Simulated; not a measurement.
# PbI2 (001): surface energy and levels, part 2 of 2

Aim: for PbI2, cut the (001) surface, relax it and get its surface energy and levels.

DFT PBE+D3(BJ), scalar-relativistic, plane waves, PAW. The steps go on from the part before.

## 6. All atoms of the slab relaxed

The input, input.yaml:

```yaml
crystal:
  lattice:
    - [4.5526101398, 0.0, 0.0]
    - [-2.2763050699, 3.9426760346, 0.0]
    - [0.0, 0.0, 25.7635250558]
  atoms:
    - { symbol: I, position: [0.6666666667, 0.3333333333, 0.2911092323] }
    - { symbol: Pb, position: [0.0, 0.0, 0.3645473166] }
    - { symbol: I, position: [0.3333333333, 0.6666666667, 0.4379854009] }
    - { symbol: I, position: [0.6666666667, 0.3333333333, 0.5620145991] }
    - { symbol: Pb, position: [0.0, 0.0, 0.6354526834] }
    - { symbol: I, position: [0.3333333333, 0.6666666667, 0.7088907677] }
basis:
  ecutwfc: 420
kpoints:
  mp_grid: { grid: [6, 6, 1] }
hamiltonian:
  xc: pbe
  dispersion: d3bj
scf:
  occupations: { method: gaussian, width: 0.05 }
output:
  forces: true
  eigenvalues: true
  write_density: true
  write_potential: true
  elf: true
  volumetric_format: npy
relax:
  adjacent_minimum: "off"
  f_tol: 0.02
  max_steps: 60
efield:
  axis: 3
  dipole_correction: true
  ramp_width: 0.04
```

Launch:

```
> dft run input.yaml --threads 2 --pin off --max-ram 5632MiB --backend cpu --events-out ev --progress --plain --runs-dir out
```

What it wrote:

```text
Warning: RAYON_NUM_THREADS=2 ignored (pool sized by the plan → 2); use --threads N
Engine: dft, aarch64-unknown-linux-gnu
Pseudopotentials: kind: paw
Pseudopotential: I, paw, valence charge 17, recommended cutoff 420 eV (normal), I.paw
Pseudopotential: Pb, paw, valence charge 14, recommended cutoff 420 eV (normal), Pb.paw
Functional definition: PBE
  parameter kappa = 0.804
  parameter beta = 0.06672455060314922
  exchange = pbe_x(kappa = kappa, mu = beta*pi^2/3)
  correlation = pbe_c(beta = beta)
Crystal: 6 atoms, lattice volume = 462.442 Å³
Basis set: ecut = 420 eV, 9117 PW (Γ), exchange–correlation on 64×64×360 points (8 copies of the dense FFT grid, shifted against one another)
Bands: 58, of which v1, the nominal top of the filled ones, is band 48 counted from 1 (47 counted from 0)
Symmetry: 6 space group operations
k-points: 7 of 36 (time reversal used)
Non-local potential: I, projectors of the file, l = 0: 2, l = 1: 2, l = 2: 2, l = 3: 2
Non-local potential: Pb, projectors of the file, l = 0: 2, l = 1: 2, l = 2: 2, l = 3: 2
PAW form: soft (Blöchl's): semilocal exchange-correlation on the pseudo side does not see the compensation charge
PAW one-centre angular grid: I, 590 points (default); XC on 64 Gauss nodes
PAW one-centre angular grid: Pb, 590 points (default); XC on 64 Gauss nodes
Initial density: superposition of atomic densities (neutral atoms: chi_scale 0, normalization atom), corrected by the library's trained network
Initial wavefunctions: pseudopotential atomic-orbital guess
Functional: x = pbe(κ = 0.804, μ = 0.2195149727645171), c = pbe(β = 0.06672455060314922)
SCF iter   1: F=—  HF=-53869.965043 eV  |F-HF|=—  |Δ(HF+E_count)|=         —  Δρ=5.91e-4  dr2=8.02e-3  ethr=1.77e-3  p=-0.000 e·Å  D=-2.36e-14 V/Å  ΔV_dip=0.00 eV  dr2_dipole=1.16e-8  V_vac-E_F(+/−)=5.17/5.17 eV  ⟨swp⟩=11.3  Hψ=2032  notcnv=0
efield: sawtooth ramp at fractional position 0.9800 (placed from the atoms, in the widest stretch of the axis that holds none; the zero of the levels goes with the place), width 0.0400; the density the first Hamiltonian is built on has a dipole p = -0.000 e·Å; the dipole correction subtracts the counter field D = -2.36e-14 V/Å, which shifts the + side's vacuum level by +0.00 eV against the − side's; the planar-averaged density in the ramp window peaks in size at 9.5e-6 e/Å³
preconditioner: auto → Resta (q_TF=auto, 2.099 Å⁻¹)  ε∞=1.9  [insulator: Δε(μ)=2.457 eV  Ē_g=13.282 eV  σ=0.050 eV  W_gap=1.00  n_scr=82 (ndim 8)  ℏωp=12.9 eV  f_vac=0.473  D(μ)=0.00/eV (n_scr^D=0)  ε∞_Penn≈1.9  vacuum switching on, ρ_ref=1.3e-2 e/Å³]
SCF iter   2: F=—  HF=-53869.967545 eV  |F-HF|=—  |Δ(HF+E_count)|=   2.50e-3  Δρ=5.48e-4  dr2=8.70e-3  ethr=8.36e-6  p=0.000 e·Å  D=2.15e-5 V/Å  ΔV_dip=-0.00 eV  dr2_dipole=1.16e-7  V_vac-E_F(+/−)=5.04/5.04 eV  ⟨swp⟩=2.6  Hψ=860  notcnv=0  defer=26
SCF iter   3: F=—  HF=-53869.966645 eV  |F-HF|=—  |Δ(HF+E_count)|=   9.00e-4  Δρ=2.43e-4  dr2=5.13e-4  ethr=8.36e-6  p=-0.000 e·Å  D=-2.13e-5 V/Å  ΔV_dip=0.00 eV  dr2_dipole=1.13e-8  V_vac-E_F(+/−)=5.07/5.07 eV  ⟨swp⟩=1.9  Hψ=431  notcnv=0  defer=26
SCF iter   4: F=—  HF=-53869.966992 eV  |F-HF|=—  |Δ(HF+E_count)|=   3.47e-4  Δρ=1.32e-4  dr2=2.81e-4  ethr=5.34e-7  p=0.000 e·Å  D=1.75e-5 V/Å  ΔV_dip=-0.00 eV  dr2_dipole=2.30e-8  V_vac-E_F(+/−)=5.03/5.03 eV  ⟨swp⟩=2.0  Hψ=716  notcnv=0  defer=26
SCF iter   5: F=—  HF=-53869.966958 eV  |F-HF|=—  |Δ(HF+E_count)|=   3.36e-5  Δρ=4.86e-5  dr2=1.17e-5  ethr=2.93e-7  p=-0.000 e·Å  D=-7.14e-6 V/Å  ΔV_dip=0.00 eV  dr2_dipole=4.62e-9  V_vac-E_F(+/−)=5.04/5.04 eV  ⟨swp⟩=2.0  Hψ=447  notcnv=0  defer=26
SCF iter   6: F=-53869.966980 eV  HF=-53869.966982 eV  |F-HF|=1.89e-6  |Δ(HF+E_count)|=   2.33e-5  Δρ=2.04e-5  dr2=3.82e-6  ethr=1.04e-8  p=0.000 e·Å  D=2.84e-5 V/Å  ΔV_dip=-0.00 eV  dr2_dipole=6.69e-8  V_vac-E_F(+/−)=5.03/5.03 eV  ⟨swp⟩=20.7  Hψ=4210  notcnv=0
SCF 1 converged in 6 iterations: F = -53869.966980 eV  dr2 = 3.82e-6
relax step   1: F+E_penalty+E_count = -53869.96697968 eV  Δ(F+E_penalty+E_count) = +0.000e0 eV  max|allowed force component| = 3.505e-2 eV/Å  Δτ_max = 0.0000 Å  (6 SCF iters, dr2 threshold 1.00e-5 eV, accepted)
Initial density: handed on by an earlier stage of this run
Initial wavefunctions: those handed on with the density
iter 1 solved again at ethr=7.27e-7 eV; its pass at ethr=3.10e-3 eV (dr2=6.98e-4 eV) is discarded
SCF iter   1: F=—  HF=-53869.967381 eV  |F-HF|=—  |Δ(HF+E_count)|=         —  Δρ=3.21e-4  dr2=6.56e-4  ethr=7.27e-7  p=0.000 e·Å  D=2.84e-5 V/Å  ΔV_dip=-0.00 eV  dr2_dipole=1.45e-7  V_vac-E_F(+/−)=5.03/5.03 eV  ⟨swp⟩=2.0  Hψ=1169  notcnv=0  defer=26
efield: sawtooth ramp at fractional position 0.9800 (handed on by an earlier solve), width 0.0400; the density the first Hamiltonian is built on has a dipole p = 0.000 e·Å; the dipole correction subtracts the counter field D = 2.84e-5 V/Å, which shifts the + side's vacuum level by -0.00 eV against the − side's; the planar-averaged density in the ramp window peaks in size at 1.0e-6 e/Å³
preconditioner: auto → Resta (q_TF=auto, 2.099 Å⁻¹)  ε∞=1.9  [insulator: Δε(μ)=2.468 eV  Ē_g=13.270 eV  σ=0.050 eV  W_gap=1.00  n_scr=82 (ndim 8)  ℏωp=12.9 eV  f_vac=0.472  D(μ)=0.00/eV (n_scr^D=0)  ε∞_Penn≈1.9  vacuum switching on, ρ_ref=1.3e-2 e/Å³]
SCF iter   2: F=—  HF=-53869.967337 eV  |F-HF|=—  |Δ(HF+E_count)|=   4.41e-5  Δρ=1.53e-4  dr2=2.81e-4  ethr=6.83e-7  p=-0.000 e·Å  D=-6.29e-5 V/Å  ΔV_dip=0.00 eV  dr2_dipole=2.26e-7  V_vac-E_F(+/−)=5.05/5.05 eV  ⟨swp⟩=2.0  Hψ=451  notcnv=0  defer=26
SCF iter   3: F=—  HF=-53869.967320 eV  |F-HF|=—  |Δ(HF+E_count)|=   1.75e-5  Δρ=1.17e-4  dr2=9.75e-5  ethr=2.92e-7  p=0.000 e·Å  D=1.83e-5 V/Å  ΔV_dip=-0.00 eV  dr2_dipole=7.93e-8  V_vac-E_F(+/−)=5.04/5.04 eV  ⟨swp⟩=2.0  Hψ=437  notcnv=0  defer=26
SCF iter   4: F=—  HF=-53869.967427 eV  |F-HF|=—  |Δ(HF+E_count)|=   1.08e-4  Δρ=6.06e-5  dr2=1.55e-5  ethr=1.02e-7  p=-0.000 e·Å  D=-1.15e-5 V/Å  ΔV_dip=0.00 eV  dr2_dipole=4.65e-11  V_vac-E_F(+/−)=5.04/5.04 eV  ⟨swp⟩=1.4  Hψ=407  notcnv=0  defer=26
SCF iter   5: F=—  HF=-53869.967429 eV  |F-HF|=—  |Δ(HF+E_count)|=   1.51e-6  Δρ=1.57e-5  dr2=1.29e-6  ethr=1.61e-8  p=-0.000 e·Å  D=-2.50e-6 V/Å  ΔV_dip=0.00 eV  dr2_dipole=8.19e-9  V_vac-E_F(+/−)=5.04/5.04 eV  ⟨swp⟩=2.0  Hψ=425  notcnv=0  defer=26
SCF iter   6: F=—  HF=-53869.967429 eV  |F-HF|=—  |Δ(HF+E_count)|=   4.13e-7  Δρ=3.24e-6  dr2=1.01e-7  ethr=1.34e-9  p=-0.000 e·Å  D=-3.39e-5 V/Å  ΔV_dip=0.00 eV  dr2_dipole=4.26e-8  V_vac-E_F(+/−)=5.04/5.04 eV  ⟨swp⟩=2.0  Hψ=481  notcnv=0  defer=26
SCF iter   7: F=-53869.967429 eV  HF=-53869.967429 eV  |F-HF|=8.62e-8  |Δ(HF+E_count)|=   3.66e-8  Δρ=1.75e-6  dr2=6.18e-8  ethr=1.04e-10  p=0.000 e·Å  D=8.93e-6 V/Å  ΔV_dip=-0.00 eV  dr2_dipole=3.88e-8  V_vac-E_F(+/−)=5.04/5.04 eV  ⟨swp⟩=18.4  Hψ=2977  notcnv=0
SCF 2 converged in 7 iterations: F = -53869.967429 eV  dr2 = 6.18e-8
relax step   2: F+E_penalty+E_count = -53869.96742915 eV  Δ(F+E_penalty+E_count) = -4.495e-4 eV  max|allowed force component| = 5.491e-3 eV/Å  Δτ_max = 0.0203 Å  (7 SCF iters, accepted)
WARN: The output density's exchange-correlation potential varies sharply where the density is thin. Do not read a vacuum level from v_tot or v_xc, or from such a field of the output density. On a cell that repeats whose density bears no net charge and no dipole along the vacuum's axis use v_es (v_loc + v_h of the components); under efield.dipole_correction with no amplitude use v_es + v_field, which holds any external_charges[].barrier, or the levels of the report's work_function block, which leave it out; under a non-zero efield.amplitude the vacuum is tilted and has no level; on a cell that repeats and bears such a dipole with no correction it is tilted too, and efield.dipole_correction with no amplitude gives each side of its ramp a level where efield: is served; in a cell that repeats whose density bears a net charge (total_charge, or a fill off its count) it is curved and has none; of a slab under crystal.periodic whose density bears no net charge use v_es, which has a level on each side, short of where the two are joined; of another it falls or rises all the way out and has none; of a slab beside external_charges read slab_vacuum_level instead, which it has where they leave it neutral. The grid or the basis barely resolves most such structure, and the values can differ between equally converged runs; as a rule a tighter scf.convergence.dr2_threshold does not remove it. Where the density itself ripples (under the LDA too) a higher basis.ecutwfc lessens it. The files hold the spikes' plane waves up to the density's cutoff. Files: v_tot_of_output_density and the like, and their columns of v_z.tsv (output.write_potential); v_xc_of_output_density and the like, and their columns of v_comp_z.tsv (output.write_potential_components). Measured: with its Gaussian average of σ = 0.25 Å subtracted twice, the exchange-correlation potential is over 0.1 eV at 24 of the grid points where the equally averaged density (valence and model cores) is under 1e-3 e/Å³, and 0.111 eV at the most among them, at an averaged density of 9.8e-4 e/Å³. The input density's (outcome.potential() and, of a run that writes arrays, v_tot and v_xc) is over 0.1 eV, so measured, at 24 points of its own thin density, 0.113 eV at the most. See output.write_potential in the manual, Limitations
SCF converged after 7 iterations
Free energy (F): -53869.967429 eV
Harris-Foulkes:  -53869.967429 eV  (|F-HF|=8.62e-8)
Internal energy: -53869.967429 eV  (E = F + TS)
E sigma→0 (E₀):  -53869.967429 eV
Fermi energy:    1.069384 eV
Dipole field:    D = -0.000165 V/Å  (p = -0.000422 e·Å, saw-weighted, corrected)
Work function:   Φ+ = 5.0419 eV   Φ− = 5.0377 eV
Levels:          The Fermi level and band energies are counted from a zero that moves with the ramp; work functions are not
--- Per-component energies (eV) ---
  E_band       = -2235.394007
  E_kinetic    = 1326.859041
  E_local      = -56618.863326  (includes V_loc(G=0)·N_el)
  E_nonlocal   = 336.003040
  E_hartree    = 27911.700824
  E_xc         = -953.625517
  E_vxc        = -778.280024  (∫ρ·V_xc dr)
  E_paw        = -40069.676345  (= ΣΔE_a)
  E_vpaw       = -2324.510074  (= ΣTr[D̂ρ^β])
  E_aug_tail   = 0.000088  (compensation charges beyond the density's cutoff)
  E_efield     = 0.000000  (sawtooth field / dipole correction)
  E_vefield    = 0.000000  (∫n·V_field dr)
  E_ewald      = 14199.188525
  E_disp       = -1.553759  (pairwise vdW)
  E_smearing   = -0.000000  (= −TS)
  E_closure    = -0.000000  (closes the sum)
  Σ components = -53869.967429   (vs F -53869.967429, Δ=0.00e0)
--- Forces (eV/Å), atoms counted from 1 ---
  atom   1  I      0.00000000     0.00000000     0.00419938
  atom   2  Pb     0.00000000    -0.00000000    -0.00180722
  atom   3  I      0.00000000    -0.00000000    -0.00549308
  atom   4  I     -0.00000000     0.00000000     0.00541033
  atom   5  Pb     0.00000000     0.00000000     0.00195266
  atom   6  I      0.00000000    -0.00000000    -0.00427541
  max |Σ_I F_I| component: 1.33e-5 eV/Å
--- Band table (eV; the first three rows and the last of 7) ---
  k-point 0: bands = ["-43.9038", "-43.9037", "-43.9029", "-43.9029", "-43.9025", "-43.9025", "-43.8960", "-43.8960", "-43.8959", "-43.8959", "-43.8624", "-43.8622", "-43.8614", "-43.8614", "-43.8612", "-43.8612", "-43.8550", "-43.8550", "-43.8548", "-43.8548", "-16.1704", "-16.1704", "-16.1703", "-16.1703", "-16.1545", "-16.1544", "-16.1494", "-16.1494", "-16.1492", "-16.1492", "-12.1139", "-12.0038", "-11.6043", "-11.4861", "-6.9132", "-6.8105", "-1.7721", "-1.1586", "-1.0729", "-1.0729", "-0.9714", "-0.9714", "-0.8058", "-0.8058", "-0.7864", "-0.7253", "-0.7253", "-0.1664", "2.3023", "2.4475", "3.2193", "3.2193", "3.3170", "3.3170", "5.5165", "5.6262", "6.4883", "6.5042"]
  k-point 1: bands = ["-43.9038", "-43.9037", "-43.9029", "-43.9029", "-43.9025", "-43.9025", "-43.8960", "-43.8960", "-43.8959", "-43.8959", "-43.8624", "-43.8621", "-43.8615", "-43.8614", "-43.8612", "-43.8612", "-43.8550", "-43.8550", "-43.8548", "-43.8548", "-16.1784", "-16.1783", "-16.1665", "-16.1663", "-16.1531", "-16.1530", "-16.1506", "-16.1505", "-16.1487", "-16.1486", "-11.9959", "-11.8918", "-11.5325", "-11.4276", "-6.9903", "-6.9282", "-2.1217", "-1.7610", "-1.6233", "-1.3754", "-1.3710", "-1.3358", "-1.2542", "-0.8454", "-0.8224", "-0.6969", "-0.2995", "-0.1654", "2.7560", "2.9525", "3.2956", "3.4311", "3.5121", "3.5455", "5.8189", "5.9043", "6.2939", "6.6423"]
  k-point 2: bands = ["-43.9037", "-43.9037", "-43.9029", "-43.9028", "-43.9026", "-43.9025", "-43.8960", "-43.8959", "-43.8959", "-43.8958", "-43.8623", "-43.8621", "-43.8615", "-43.8615", "-43.8613", "-43.8612", "-43.8550", "-43.8549", "-43.8548", "-43.8547", "-16.1967", "-16.1965", "-16.1619", "-16.1618", "-16.1572", "-16.1570", "-16.1441", "-16.1440", "-16.1437", "-16.1436", "-11.7109", "-11.6290", "-11.3943", "-11.3298", "-7.2300", "-7.2066", "-2.9022", "-2.6296", "-2.1793", "-1.8093", "-1.7797", "-1.6485", "-1.2854", "-1.0118", "-0.9474", "-0.7703", "-0.6755", "-0.4197", "2.8767", "3.1492", "3.6680", "3.7935", "3.8523", "4.1460", "5.5004", "5.8563", "6.5298", "6.6034"]
  k-point 6: bands = ["-43.9037", "-43.9037", "-43.9030", "-43.9027", "-43.9027", "-43.9025", "-43.8959", "-43.8959", "-43.8958", "-43.8958", "-43.8623", "-43.8621", "-43.8615", "-43.8615", "-43.8613", "-43.8613", "-43.8549", "-43.8549", "-43.8547", "-43.8547", "-16.1854", "-16.1852", "-16.1847", "-16.1846", "-16.1484", "-16.1484", "-16.1483", "-16.1483", "-16.1416", "-16.1415", "-11.3784", "-11.3783", "-11.3252", "-11.3250", "-7.4481", "-7.4392", "-2.8255", "-2.8254", "-2.5494", "-2.5480", "-2.5480", "-2.3492", "-1.4063", "-1.4063", "-0.9587", "-0.9586", "-0.6022", "-0.2720", "3.4225", "3.4225", "3.8944", "3.8944", "4.1795", "4.4155", "6.6562", "7.2236", "7.3194", "7.3194"]
--- Relaxed structure (2 steps of the walk, 2 accepted, 0 SCFs on fresh bases) ---
  F+E_penalty+E_count = -53869.96742915 eV   max|allowed force component| = 5.491e-3 eV/Å
  atoms:
    - { symbol: I, position: [0.6666666666666666, 0.3333333333333333, 0.29032221965704197] }
    - { symbol: Pb, position: [-2.5777145506268614e-19, 1.960716208159125e-34, 0.36419200416916975] }
    - { symbol: I, position: [0.3333333333333333, 0.6666666666666666, 0.4378235035645246] }
    - { symbol: I, position: [0.6666666666666666, 0.3333333333333333, 0.5621775876451556] }
    - { symbol: Pb, position: [2.562599178455969e-19, -2.3542163468208177e-34, 0.635805912326422] }
    - { symbol: I, position: [0.3333333333333333, 0.6666666666666666, 0.7096787726376854] }
```

It took 21 s on 2 threads of Arm Neoverse V1, shared host; peak memory 0.75 GiB.

Step by step:

```csv
step,E - E(step 1) (eV/cell),largest force component (eV/Å)
1,0.0000,0.0350
2,-0.0004,0.0055
```

Step 1 is the start.

This gives gap on the mesh 2.47 eV; ionisation potential 6.28 eV; electron affinity 3.81 eV.

Plane-averaged electrostatic potential energy of an electron across the slab, counted from the valence-band top:

(z (Å), V (eV)): (1.72, 6.27), (2.29, 6.27), (2.58, 6.27), (3.15, 6.27), (3.44, 6.27), (4.01, 6.27), (4.58, 6.26), (4.87, 6.25), (5.44, 6.17), (5.73, 6.02), (6.30, 4.91), (6.87, 1.24), (7.16, 0.80), (7.73, 0.31), (8.02, -0.38), (8.59, -1.03), (8.87, -3.27), (9.45, -4.59), (10.02, -2.36), (10.31, -0.38), (10.88, -0.20), (11.16, 0.64), (11.74, 0.78), (12.31, 3.98), (12.60, 5.16), (13.17, 5.16), (13.45, 3.98), (14.03, 0.78), (14.60, 0.64), (14.89, -0.20), (15.46, -0.38), (15.74, -2.36), (16.32, -4.59), (16.89, -3.26), (17.18, -1.03), (17.75, -0.38), (18.03, 0.31), (18.61, 0.80), (18.89, 1.24), (19.47, 4.92), (20.04, 6.03), (20.32, 6.17), (20.90, 6.26), (21.18, 6.27), (21.76, 6.28), (22.33, 6.28), (22.61, 6.28), (23.19, 6.28), (23.47, 6.28), (24.05, 6.28)

Density in a lattice plane of the grid's cell (edges 4.55 and 25.76 Å, at 0.000 of the third edge), which holds Pb.

Ten even steps from ' ' (0.00 e/Å³) to '@' (6.41 e/Å³):
```
            
            
            
            
            
            
@@::      ::
..          
            
            
            
..          
@@::      ::
            
            
            
            
            
            
            
```
Columns run along the first of these edges and rows up along the second, over one cell in 6 and 20 even steps from the bottom left corner. Atoms in the plane (fractional): Pb at (1.00, 0.36), Pb at (0.00, 0.64).

ELF in the same plane.

Ten even steps from '0' (0.00) to '9' (0.76):
```
000000
000000
000000
000100
006860
118981
052125
543634
018981
000000
018981
543634
052125
118981
006860
000100
000000
000000
000000
000000
```
Columns run along the first of these edges and rows up along the second, over one cell in 6 and 20 even steps from the bottom left corner. Atoms in the plane (fractional): Pb at (1.00, 0.36), Pb at (0.00, 0.64).

Both are smooth fields of the valence electrons: close to the nuclei they are not physical.

Maxima of ELF outside the ion cores: 0.80 beside I, off the lines to its neighbours, 1.3 Å from I.

## 7. Surface energy and levels of (001)

The surface energy is (E_slab − N·E_bulk) / 2A, with N = 6 atoms and A = 17.95 Å².

|  | as cut | relaxed |
| --- | --- | --- |
| surface energy, mean of both faces | 0.10 J/m² | 0.10 J/m² |
| gap of the slab on the mesh | 2.46 eV | 2.47 eV |
| dipole along +c (e·Å/cell) | 0.000 | 0.000 |

Spacings of the planes, from the bottom up:

```csv
plane,atoms,"spacing to the next, as cut (Å)",relaxed (Å),change (%),rumpling (Å)
1,I,1.892,1.903,+0.6,0.000
2,Pb,1.892,1.897,+0.3,0.000
3,I,3.195,3.204,+0.3,0.000
4,I,1.892,1.897,+0.3,0.000
5,Pb,1.892,1.903,+0.6,0.000
6,I,,,,0.000
```

## 8. Summary of results

The summary covers parts 1 to 2.

| quantity | value |
| --- | --- |
| surface energy, (001), cut with I on top | 0.10 J/m² |

What this shows: On (001) the top spacing expands by 0.6 %, and relaxation gains 0.000 J/m² a face. The cut goes through weak bonds. Spin-orbit coupling is left out, which matters for the bands of I, Pb.
